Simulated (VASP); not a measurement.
Here is a VASP 6.6.1 calculation.

INCAR

```
PREC     = Accurate       # precision mode
ENCUT    = 400            # plane-wave cutoff, eV
EDIFF    = 1E-7           # SCF threshold, eV
ISMEAR   = 0              # smearing method
SIGMA    = 0.01           # smearing width, eV
LREAL    = False          # projectors in reciprocal space
LASPH    = True           # aspherical terms in the spheres
NELM     = 100            # most SCF steps
ALGO     = Normal         # electronic algorithm
ISIF     = 2              # what is computed and relaxed
LWAVE    = False          # write WAVECAR
LCHARG   = False          # write CHGCAR
GGA      = MK             # functional
LUSE_VDW = True         
AGGAC    = 0.0          
PARAM1   = 0.1234       
PARAM2   = 0.711357     
ZAB_VDW  = -1.8867      
NBANDS   = 14             # bands
ISYM     = 0
```

Contents of KPOINTS:

```
regular mesh
0
Gamma
  1 1 1
```

The input POSCAR:

```
H2CO                                    
1.0
   12.4947659882      0.0000000000      0.0000000000
    0.0000000000     12.9947659882      0.0000000000
    0.0000000000      0.0000000000     13.4947659882
  C               O               H             
     1     1     2
Selective dynamics
Direct
     0.5000190503999988    0.5037871195999983    0.5000098304999980   F   F   F
     0.5280834451117153    0.4155268171665636    0.5141175711107232   T   T   T
     0.5509629685625361    0.5707094188210559    0.5219025625498975   T   T   T
     0.4217435266881632    0.5227968060249758    0.4643869069497455   T   T   T
```

Potentials or basis: VASP PAW PBE potentials, release 64 (C, O, H).

Launch:

```bash
$ cat potpaw_PBE.64/C/POTCAR potpaw_PBE.64/O/POTCAR potpaw_PBE.64/H/POTCAR > POTCAR
$ mpirun -np 4 vasp_gam > vasp.out
```

Problem. Estimate the gap between the frontier levels.

Solution. 3.54 eV.

Problem. Estimate the largest force.

Solution. 0.102 eV/Å.

Forces in eV/Å, atoms in the order of the input:
```
C    0.029 -0.096  0.016
O   -0.029  0.094 -0.014
H    0.023  0.010  0.011
H   -0.024 -0.007 -0.012
```

Caveat: the standard files for N, O and F lose accuracy on very short bonds; the PAW data sets were made with another functional, which shifts forces and pressure a little.

Timing: the rev-vdW-DF2 single point behind this (4 atoms in its input) needed 4.4 min on 4 MPI ranks of AMD EPYC 9R45 (Zen 5). The host was shared with other jobs.
